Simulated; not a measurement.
**Structure relaxation of YMo3**

The calculation used DFT PBE, scalar-relativistic, plane waves, PAW.

The start puts YMo3 on the Na3As structure type (P6_3/mmc, No. 194), with Y in place of As, Mo in place of Na, at a guessed volume.

Input of the last, converged step (default PAW datasets):

```yaml
crystal:
  lattice:
    - [4.8280658435, 0.0, 0.0]
    - [-2.4140329218, 4.1812276717, 0.0]
    - [0.0, 0.0, 7.9057768521]
  atoms:
    - { symbol: "Y", position: [0.3333333333, 0.6666666667, 0.25] }
    - { symbol: "Y", position: [0.6666666667, 0.3333333333, 0.75] }
    - { symbol: Mo, position: [0.0, 0.0, 0.25] }
    - { symbol: Mo, position: [0.0, 0.0, 0.75] }
    - { symbol: Mo, position: [0.3333333333, 0.6666666667, 0.6028296589] }
    - { symbol: Mo, position: [0.6666666667, 0.3333333333, 0.1028296589] }
    - { symbol: Mo, position: [0.3333333333, 0.6666666667, 0.8971703411] }
    - { symbol: Mo, position: [0.6666666667, 0.3333333333, 0.3971703411] }
basis:
  ecutwfc: 420
kpoints:
  mp_grid: { grid: [12, 12, 6] }
hamiltonian:
  xc: pbe
scf:
  occupations: { method: gaussian, width: 0.1 }
output:
  forces: true
  stress: true
  eigenvalues: true
  write_density: true
  write_potential: true
  elf: true
  volumetric_format: npy
relax:
  adjacent_minimum: "off"
  f_tol: 0.01
  max_steps: 80
  cell: { stress_tol: 0.05 }
```

Launched as:

```bash
dft run input.yaml --threads 1 --pin off --max-ram 2560MiB --backend cpu --events-out ev --progress --plain --runs-dir out
```

Time: 5.3 min on 1 thread of Arm Neoverse V1, on a shared host, peak memory 0.79 GiB.

The program printed at the end:

```
SCF converged after 8 iterations
Free energy (F): -37424.446733 eV
Harris-Foulkes:  -37424.446733 eV  (|F-HF|=7.28e-12)
Internal energy: -37424.398516 eV  (E = F + TS)
E sigma→0 (E₀):  -37424.422624 eV
Entropy (-TS):   -0.048217 eV (-6.027 meV/atom)
Fermi energy:    15.720137 eV
--- Per-component energies (eV) ---
  E_band       = -828.677117
  E_kinetic    = 3263.979715
  E_local      = -7267.388013  (includes V_loc(G=0)·N_el)
  E_nonlocal   = 972.142321
  E_hartree    = 2473.147735
  E_xc         = -1443.799336
  E_vxc        = -1767.128449  (∫ρ·V_xc dr)
  E_paw        = -24863.013022  (= ΣΔE_a)
  E_vpaw       = -976.578420  (= ΣTr[D̂ρ^β])
  E_aug_tail   = 0.000263  (compensation charges beyond the density's cutoff)
  E_ewald      = -10559.468179
  E_smearing   = -0.048217  (= −TS)
  E_closure    =  0.000000  (closes the sum)
  Σ components = -37424.446733   (vs F -37424.446733, Δ=0.00e0)
--- Forces (eV/Å), atoms counted from 1 ---
  atom   1  Y      0.00000000     0.00000000     0.00000000
  atom   2  Y      0.00000000     0.00000000     0.00000000
  atom   3  Mo     0.00000000     0.00000000     0.00000000
  atom   4  Mo     0.00000000     0.00000000     0.00000000
  atom   5  Mo     0.00000000     0.00000000    -0.00002923
  atom   6  Mo     0.00000000     0.00000000    -0.00002923
  atom   7  Mo     0.00000000     0.00000000     0.00002923
  atom   8  Mo     0.00000000     0.00000000     0.00002923
  max |Σ_I F_I| component: 2.78e-17 eV/Å
--- Stress (GPa, compression-positive) ---
       -0.001108       0.000000       0.000000
        0.000000      -0.001108       0.000000
        0.000000       0.000000       0.000444
  P = ⅓ Tr σ = -0.0006 GPa (-0.006 kbar)
--- Relaxed structure (5 steps of the walk, 5 accepted, 1 SCFs on fresh bases) ---
  F+E_penalty+E_count = -37424.44673289 eV   max|allowed force component| = 2.923e-5 eV/Å   (the final SCF, on the basis selected at the relaxed cell)
  cell:  # Å, volume = 159.5546 Å³
    - [4.838604, 0.000000, 0.0]
    - [-2.419302, 4.190354, 0.0]
    - [0.0, 0.0, 7.869346]
  atoms:
    - { symbol: Y, position: [0.333333, 0.666667, 0.250000] }
    - { symbol: Y, position: [0.666667, 0.333333, 0.750000] }
    - { symbol: Mo, position: [0.000000, 0.000000, 0.250000] }
    - { symbol: Mo, position: [0.000000, 0.000000, 0.750000] }
    - { symbol: Mo, position: [0.333333, 0.666667, 0.603403] }
    - { symbol: Mo, position: [0.666667, 0.333333, 0.103403] }
    - { symbol: Mo, position: [0.333333, 0.666667, 0.896597] }
    - { symbol: Mo, position: [0.666667, 0.333333, 0.396597] }
```

Total energies depend on the potentials used, so only differences within one code and one set of settings carry meaning.

The result has space group P6_3/mmc (No. 194). Y has 5 Mo at 2.78–2.79 Å and 6 Mo at 3.02 Å; Mo on Wyckoff site b (2 atoms of the primitive cell) is coordinated by 3 Y at 2.79 Å and 6 Mo at 3.02 Å; around Mo on Wyckoff site f (4 atoms of the primitive cell) lie 1 Mo at 2.31 Å.

Against the elements it lies at 1.13 eV/atom. The zero of energy is the elements' standard structures at the same level; no fitted shifts are applied.

For metals, differences of a few meV/atom aren't resolved.

A structure relaxed within its symmetry needn't be a true minimum.